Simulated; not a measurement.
# ThP (rocksalt): exact exchange against the cheap answer (a further series), part 2 of 2

Aim: see how the gap and pressure of ThP (rocksalt) move with the amount and range of exact exchange, and what each run costs.

unnamed code; DFT at several levels, plane waves, PAW.

## Step 4: HSE06

input.yaml reads:

```yaml
crystal:
  lattice:
    - [0.0, 2.9135002735, 2.9135002735]
    - [2.9135002735, 0.0, 2.9135002735]
    - [2.9135002735, 2.9135002735, 0.0]
  atoms:
    - { symbol: Th, position: [0.5, 0.5, 0.5] }
    - { symbol: P, position: [0.0, 0.0, 0.0] }
basis:
  ecutwfc: 420
  ecutrho_ratio: 4
kpoints:
  mp_grid: { grid: [6, 6, 6] }
hamiltonian:
  xc: hse06
scf:
  occupations: { method: gaussian, width: 0.05 }
  n_extra_bands: 9
output:
  forces: true
  stress: true
  eigenvalues: true
  populations: true
  hubbard: { sites: [{ species: Th, l: f }] }
  dos: { projected: true, de: 0.02 }
```

On the command line:

```bash
$ dft run input.yaml --threads 4 --pin off --max-ram 6144MiB --backend cpu --events-out ev --progress --plain --runs-dir out
```

The log of the run:

```text
Warning: output.stress: scf.convergence.dr2_threshold = 1e-7 eV (the SCF's general default) is looser than the 2e-10 eV advised for a printed stress (1e-10 eV for each atom of the cell: 2). What an SCF threshold leaves in a stress goes as its square root, and in the free energy as the threshold itself, and one threshold admits the most on a small cell: of the crystals measured, under no hybrid functional and no lock of the moments, on runs that ended without the residual-converged pass, on stresses that held no estimate of that error, the worst erred by over 100 MPa in a component at 1e-7 eV an atom and by under 5 at 1e-10. Set scf.convergence.dr2_threshold to 2e-10 eV or tighter. The threshold is an SCF's pass mark: one that does not reach it within its budget of iterations ends unconverged, or closes short of it on a stop that the run arms, and scf.convergence.dr2_threshold's page says what that costs each kind of run
Warning: output.stress: scf.exx.energy_threshold = 1e-6 eV is looser than the 2e-8 eV advised for a stress under a hybrid functional (1e-8 eV for each atom of the cell: 2). Every SCF of the exchange loop can meet its threshold on dr2 while the loop round them stops early: no threshold on dr2 bounds what that leaves in the stress. Set scf.exx.energy_threshold to 2e-8 eV or tighter. The threshold is the loop's pass mark: a loop that does not reach it within its budget of cycles ends unconverged, and scf.exx.energy_threshold's page has the law
Warning: RAYON_NUM_THREADS=4 ignored (pool sized by the plan → 4); use --threads N
Th: projections on atomic orbitals take those of the free atom [Xe 4f14 5d10] 5f0 6s2 6p6 6d2 7s2, of charge +0.00 (hamiltonian.pseudopotentials.projection_atoms); the dataset's partial waves leave at most 9.8e-5 of an orbital's norm unspanned inside its sphere
scf.n_extra_bands = 9 over 9 filled bands (N_el = 17.0): the run solves 18 bands
Engine: dft, aarch64-unknown-linux-gnu
Pseudopotentials: kind: paw
Pseudopotential: Th, paw, valence charge 12, recommended cutoff 420 eV (normal), Th.paw
Pseudopotential: P, paw, valence charge 5, recommended cutoff 420 eV (normal), P.paw
Functional definition: HSE06
  parameter a = 0.25
  parameter omega = 0.11/bohr
  exchange = pbe_x - a*pbe_x_sr(omega) + a*exact_x_sr(omega)
  correlation = pbe_c
Crystal: 2 atoms, lattice volume = 49.462 Å³
Basis set: ecut = 420 eV, 941 PW (Γ), exchange–correlation on 60×60×60 points (8 copies of the dense FFT grid, shifted against one another)
Bands: 18, of which v1, the nominal top of the filled ones, is band 9 counted from 1 (8 counted from 0)
Symmetry: 48 space group operations
Space group: Fm-3m (ITA 225), of the structure as read, at distance tolerance 3.7e-5 Å
k-points: 16 of 216
Non-local potential: Th, projectors of the file, l = 0: 3, l = 1: 2, l = 2: 2, l = 3: 3
Non-local potential: P, projectors of the file, l = 0: 2, l = 1: 2, l = 2: 2
PAW form: soft (Blöchl's): semilocal exchange-correlation on the pseudo side does not see the compensation charge
PAW frozen core: Th, regenerated for the run's functional, and the local potential with it (the file was generated under x = pbe(κ = 0.804, μ = 0.2195149727645171), c = pbe(β = 0.06672455060314922))
PAW frozen core: P, regenerated for the run's functional, and the local potential with it (the file was generated under x = pbe(κ = 0.804, μ = 0.2195149727645171), c = pbe(β = 0.06672455060314922))
PAW one-centre angular grid: Th, 590 points (default); XC on 64 Gauss nodes
PAW one-centre angular grid: P, 110 points (default); XC on 64 Gauss nodes
Initial density: superposition of atomic densities (neutral atoms: chi_scale 0, normalization atom), corrected by the library's trained network
Initial wavefunctions: pseudopotential atomic-orbital guess
Functional: x = pbe(κ = 0.804, μ = 0.2195149727645171), c = pbe(β = 0.06672455060314922), warm-up for x = pbe(κ = 0.804, μ = 0.2195149727645171) + 0.25 (exact − pbe) at short range (hse, ω = 0.20786987370883472 Å⁻¹), c = pbe(β = 0.06672455060314922); HSE06 as pw.x's `hse` composes it (authors' and Libxc's form: `xc: wpbeh`)
SCF iter   1: F=—  HF=-13992.502074 eV  |F-HF|=—  |Δ(HF+E_count)|=         —  Δρ=1.76e-3  dr2=1.10e-3  ethr=1.77e-3  ⟨swp⟩=5.9  Hψ=1307  notcnv=0
preconditioner: auto → none  [insulator: Δε(μ)=0.132 eV  Ē_g=12.183 eV  σ=0.050 eV  W_gap=0.82  n_scr=14 (ndim 8)  ℏωp=20.4 eV  f_vac=0.000  D(μ)=0.50/eV (n_scr^D=0)]
SCF iter   2: F=—  HF=-13992.503057 eV  |F-HF|=—  |Δ(HF+E_count)|=   9.84e-4  Δρ=9.38e-4  dr2=2.58e-4  ethr=6.46e-6  ⟨swp⟩=4.8  Hψ=866  notcnv=0  defer=1
SCF iter   3: F=—  HF=-13992.503088 eV  |F-HF|=—  |Δ(HF+E_count)|=   3.03e-5  Δρ=5.12e-4  dr2=4.27e-5  ethr=1.52e-6  ⟨swp⟩=3.5  Hψ=516  notcnv=0  defer=1
SCF iter   4: F=—  HF=-13992.503132 eV  |F-HF|=—  |Δ(HF+E_count)|=   4.43e-5  Δρ=1.46e-4  dr2=4.90e-6  ethr=2.51e-7  ⟨swp⟩=2.4  Hψ=439  notcnv=0
SCF iter   5: F=—  HF=-13992.503135 eV  |F-HF|=—  |Δ(HF+E_count)|=   3.45e-6  Δρ=3.30e-5  dr2=4.95e-7  ethr=2.88e-8  ⟨swp⟩=3.4  Hψ=534  notcnv=0
iter 6 solved again at ethr=4.03e-11 eV; its pass at ethr=2.91e-9 eV (dr2=6.85e-9 eV) is discarded
SCF iter   6: F=—  HF=-13992.503136 eV  |F-HF|=—  |Δ(HF+E_count)|=   4.82e-8  Δρ=3.60e-6  dr2=8.49e-9  ethr=4.03e-11  ⟨swp⟩=4.1  Hψ=1184  notcnv=0
eigensolver tolerance schedule calibrated: the retry pair's looser diagonalisation under-reported the residual by θ = 0.19 (0.10/decade); ethr = c·dr2/N_el runs at the constant in force after the calibration composes with the one it found (an armed cap, an earlier calibration), c = 9.3e-2
SCF iter   7: F=-13992.503136 eV  HF=-13992.503136 eV  |F-HF|=2.91e-11  |Δ(HF+E_count)|=   2.26e-9  Δρ=6.46e-7  dr2=8.26e-11  ethr=4.03e-11  ⟨swp⟩=3.6  Hψ=526  notcnv=0
SCF 1 converged in 7 iterations: F = -13992.503136 eV  dr2 = 8.26e-11
Initial density: handed on by an earlier stage of this run
Initial wavefunctions: those handed on with the density
Functional: x = pbe(κ = 0.804, μ = 0.2195149727645171) + 0.25 (exact − pbe) at short range (hse, ω = 0.20786987370883472 Å⁻¹), c = pbe(β = 0.06672455060314922); HSE06 as pw.x's `hse` composes it (authors' and Libxc's form: `xc: wpbeh`)
Exchange kernel: α = 0.2500, screened, ω = 0.2079 Å⁻¹, Wigner–Seitz truncation, v(0) = 1046.7410 eV·Å³, q-mesh 6×6×6, nearest image of the exchange supercell L = 24.72 Å, pair-density grid 18×18×18, without the augmentation charges, whose exchange is taken in its separable form by FFT convolution over the k-point mesh (sized by the pseudopotential files, 24×24×24 at the most), smooth part of the exact exchange by density-matrix convolution
Frozen-core exchange: fock
iter 1 solved again at ethr=2.39e-4 eV; its pass at ethr=1.00e-1 eV (dr2=4.36e-2 eV) is discarded
SCF iter   1: F=—  HF=-13995.597536 eV  |F-HF|=—  |Δ(HF+E_count)|=         —  Δρ=8.39e-3  dr2=7.23e-2  ethr=2.39e-4  ⟨swp⟩=5.3  Hψ=1633  notcnv=0
eigensolver tolerance schedule calibrated: the retry pair's looser diagonalisation under-reported the residual by θ = 0.34 (0.13/decade); ethr = c·dr2/N_el runs at the constant in force after the calibration composes with the one it found (an armed cap, an earlier calibration), c = 6.1e-2
preconditioner: auto → none  [insulator: Δε(μ)=0.248 eV  Ē_g=14.410 eV  σ=0.050 eV  W_gap=0.65  n_scr=14 (ndim 8)  ℏωp=20.4 eV  f_vac=0.000  D(μ)=0.70/eV (n_scr^D=0)]
SCF iter   2: F=—  HF=-13995.569941 eV  |F-HF|=—  |Δ(HF+E_count)|=   2.76e-2  Δρ=2.71e-3  dr2=4.59e-3  ethr=2.35e-4  ⟨swp⟩=4.1  Hψ=985  notcnv=0
SCF iter   3: F=—  HF=-13995.575954 eV  |F-HF|=—  |Δ(HF+E_count)|=   6.01e-3  Δρ=1.41e-3  dr2=8.65e-4  ethr=1.45e-5  ⟨swp⟩=4.5  Hψ=791  notcnv=0
SCF iter   4: F=—  HF=-13995.575688 eV  |F-HF|=—  |Δ(HF+E_count)|=   2.67e-4  Δρ=5.75e-4  dr2=9.99e-5  ethr=2.98e-6  ⟨swp⟩=3.3  Hψ=627  notcnv=0
SCF iter   5: F=—  HF=-13995.575689 eV  |F-HF|=—  |Δ(HF+E_count)|=   1.20e-6  Δρ=1.17e-4  dr2=4.36e-5  ethr=2.45e-7  ⟨swp⟩=3.9  Hψ=526  notcnv=0
SCF iter   6: F=—  HF=-13995.576034 eV  |F-HF|=—  |Δ(HF+E_count)|=   3.46e-4  Δρ=2.53e-4  dr2=7.01e-5  ethr=1.69e-8  ⟨swp⟩=5.4  Hψ=1086  notcnv=0
SCF iter   7: F=-13995.576009 eV  HF=-13995.576010 eV  |F-HF|=3.70e-7  |Δ(HF+E_count)|=   2.46e-5  Δρ=2.89e-5  dr2=1.43e-6  ethr=1.69e-8  ⟨swp⟩=5.2  Hψ=662  notcnv=0
SCF 2 stopped early in 7 iterations: F = -13995.576009 eV  dr2 = 1.43e-6
hybrid outer 1: dexx = +8.485e-3 eV, tail = 1.48e-5 eV
Exchange kernel: α = 0.2500, screened, ω = 0.2079 Å⁻¹, Wigner–Seitz truncation, v(0) = 1046.7410 eV·Å³, q-mesh 6×6×6, nearest image of the exchange supercell L = 24.72 Å, pair-density grid 18×18×18, without the augmentation charges, whose exchange is taken in its separable form by FFT convolution over the k-point mesh (sized by the pseudopotential files, 24×24×24 at the most), smooth part of the exact exchange by density-matrix convolution
Frozen-core exchange: fock
SCF iter   1: F=—  HF=-13995.576005 eV  |F-HF|=—  |Δ(HF+E_count)|=         —  Δρ=2.67e-5  dr2=4.22e-7  ethr=4.36e-7  ⟨swp⟩=5.6  Hψ=825  notcnv=0
preconditioner: auto → none  [insulator: Δε(μ)=0.233 eV  Ē_g=14.249 eV  σ=0.050 eV  W_gap=0.65  n_scr=14 (ndim 8)  ℏωp=20.4 eV  f_vac=0.000  D(μ)=0.70/eV (n_scr^D=0)]
SCF iter   2: F=—  HF=-13995.576005 eV  |F-HF|=—  |Δ(HF+E_count)|=   3.59e-7  Δρ=1.61e-5  dr2=6.99e-8  ethr=2.14e-9  ⟨swp⟩=4.4  Hψ=687  notcnv=0
SCF iter   3: F=—  HF=-13995.576005 eV  |F-HF|=—  |Δ(HF+E_count)|=   1.28e-8  Δρ=8.30e-6  dr2=2.14e-8  ethr=3.22e-10  ⟨swp⟩=3.8  Hψ=581  notcnv=0
SCF iter   4: F=-13995.576005 eV  HF=-13995.576005 eV  |F-HF|=4.29e-10  |Δ(HF+E_count)|=   7.51e-9  Δρ=7.84e-7  dr2=3.21e-9  ethr=1.01e-10  ⟨swp⟩=3.0  Hψ=560  notcnv=0
SCF 3 converged in 4 iterations: F = -13995.576005 eV  dr2 = 3.21e-9
  Residual-converged pass: ⟨swp⟩=3.6  Hψ=579  notcnv=0  max |occ|·‖R‖ = 2.4e-6 eV (tolerance 2.4e-6 eV)  dr2=3.08e-9  dr2_onsite=4.86e-11  max |Δocc| = 4.1e-10
hybrid outer 2: dexx = +3.155e-7 eV, tail = 8.86e-9 eV, Δε = 2.61e-3 eV (about 7.61e-5 eV left of the loop's levels)
hybrid SCF converged: 2 outer / 11 inner (+7 warm-up), last move |dexx| = 3.16e-7 eV, tail = 8.86e-9 eV
Stability not checked: this state was not tested for a lower state beside it, because the functional holds exact exchange (a hybrid, or Hartree-Fock), whose exchange loop this test does not read (fock_operator; see scf.lower_state_search)
Free energy (F): -13995.576005 eV
Frozen-core exchange: fock
Harris-Foulkes:  -13995.576005 eV  (|F-HF|=4.29e-10)
Internal energy: -13995.575125 eV  (E = F + TS)
E sigma→0 (E₀):  -13995.575565 eV
Entropy (-TS):   -0.000880 eV (-0.440 meV/atom)
Fermi energy:    13.485636 eV
--- Per-component energies (eV) ---
  E_band       = -21.072429
  E_kinetic    = 296.022026
  E_local      = -386.188219  (includes V_loc(G=0)·N_el)
  E_nonlocal   = 188.593162
  E_hartree    = 96.667422
  E_xc         = -359.411095
  E_vxc        = -193.625867  (∫ρ·V_xc dr)
  E_exx        = -30.846922  (= α·E_x^exact, valence–valence)
  E_paw        = -12681.117448  (= ΣΔE_a)
  E_vpaw       = -57.514363  (= ΣTr[D̂ρ^β])
  E_aug_tail   = 0.000003  (compensation charges beyond the density's cutoff)
  E_ewald      = -1118.968293
  E_core_change = -0.325764  (= ΣΔE_core)
  E_smearing   = -0.000880  (= −TS)
  E_closure    = 0.000003  (closes the sum)
  Σ components = -13995.576005   (vs F -13995.576005, Δ=0.00e0)
--- Forces (eV/Å), atoms counted from 1 ---
  atom   1  Th     0.00000000    -0.00000000     0.00000000
  atom   2  P     -0.00000000    -0.00000000    -0.00000000
  max |Σ_I F_I| component: 9.66e-30 eV/Å
--- Stress (GPa, compression-positive) ---
        0.675369       0.000000       0.000000
       -0.000000       0.675369       0.000000
       -0.000000      -0.000000       0.675369
  P = ⅓ Tr σ = 0.6754 GPa (6.754 kbar)
--- Band table (eV; the first three rows and the last of 16) ---
  k-point 0: bands = ["-29.2694", "-5.7402", "-5.7402", "-5.7402", "0.5925", "11.2451", "11.2451", "11.2451", "13.4725", "13.4725", "13.4725", "14.7361", "14.7361", "15.3314", "16.5776", "17.3766", "17.3766", "17.3766"]
  k-point 1: bands = ["-29.2567", "-6.0960", "-5.7606", "-5.7606", "1.2132", "9.9318", "10.4614", "10.4614", "13.4435", "13.9580", "13.9580", "15.6397", "15.6397", "16.1502", "17.3881", "17.4143", "17.4143", "17.7297"]
  k-point 2: bands = ["-29.2312", "-6.6906", "-5.8010", "-5.8010", "2.4684", "8.0453", "9.4823", "9.4823", "14.0110", "15.0717", "15.0717", "16.5693", "16.5693", "16.9815", "17.4113", "17.4773", "17.4773", "18.3488"]
  k-point 15: bands = ["-29.2017", "-6.5075", "-6.2356", "-6.1666", "1.7529", "9.4896", "10.3502", "10.5150", "12.9564", "15.3633", "16.4949", "16.5880", "16.6637", "16.7604", "17.1472", "18.0908", "18.2727", "18.5417"]
--- Löwdin populations: 2 sites ---
  site symbol       q [e]
     0     Th     11.7119
     1      P      5.2243
  spilling = 0.003752 (of n_electrons = 17.000000)
--- Occupation matrices: 1 shell (Löwdin-built; ε = 2.00e-2, provisional) ---
  Th0 f_5F: site group Oh (m-3m)
  Th0 f_5F -      Tr n = 0.2312  λ = 0.018 0.024 0.024 0.024 0.048 0.048 0.048  [4× z(x2-y2) 0.25 (T2u 0.75) T2u(0.75) | 3× z3 0.33 (T1u 1.00) T1u(1.00)]
  Tr n, λ and their labels are of the run-group-symmetrised matrices; stabiliser: 96 of 96 elements of G0×{1,Θ} (closed), max defect 2.2e-16 at τ = 4.2e-3
```

Wall time 17 s (4 threads of Arm Neoverse V1, shared host); peak memory 1.6 GiB.

Read off: volume 24.731 Å³/atom, pressure 0.68 GPa, metallic.

Counts of states by energy window, in eV from the Fermi level:

```
from  to  total  Th 5f  Th 6d  P 3p
  -7  -6   0.01   0.00   0.00  0.00
  -6  -5   0.78   0.02   0.21  0.39
  -5  -4   1.20   0.04   0.32  0.66
  -4  -3   3.21   0.11   1.03  1.87
  -3  -2   0.81   0.08   0.19  0.50
  -2  -1   0.24   0.03   0.14  0.06
  -1   0   0.73   0.16   0.44  0.09
   0   1   1.18   0.38   0.61  0.09
   1   2   1.54   0.72   0.65  0.04
   2   3   4.09   2.92   0.82  0.05
```

The projection uses the shells of the potentials' files: it has no valence p orbitals on Th, so such weight is missing from the shares.

## Step 5: All levels side by side

This closing draws on all 2 parts.

| level | exact exchange | gap on the mesh (eV) | change of gap (eV) | pressure (GPa) | wall time | CPU time |
| --- | --- | --- | --- | --- | --- | --- |
| PBE (earlier series) | 0.00 | metal | 0 | 1.8 | 0.58 s | 1.5 s |
| HSE06 form (fraction 0.3) | 0.30 | metal | 0 | 0.5 | 17 s | 59 s |
| HSE06 form (screening 0.6 Å⁻¹) | 0.25 | metal | 0 | 1.3 | 17 s | 59 s |
| HSE06 | 0.25 | metal | 0 | 0.7 | 17 s | 59 s |

Changes count from PBE. Times are on 4 threads of Arm Neoverse V1, shared host; the hybrid runs also made densities of states.

Every hybrid shown leaves the cell metallic on this mesh. The pressure spans 0.5 to 1.8 GPa, negative where a level wants a smaller cell on this coarse mesh, whose own error is in all of them. «metal» means no gap on the mesh; bands that overlap can still move apart without opening one. The median run with exact exchange took 39 times the CPU time of the cheap one. Gaps are over this coarse mesh alone, and total energies of different levels can't be compared. Spin–orbit coupling is left out, though the cell holds Th; in elements this heavy it can shift levels and gaps by tenths of an eV. The program warned that the SCF threshold is loose for the stress of this hybrid run. For a metal under a hybrid functional this mesh is coarse.
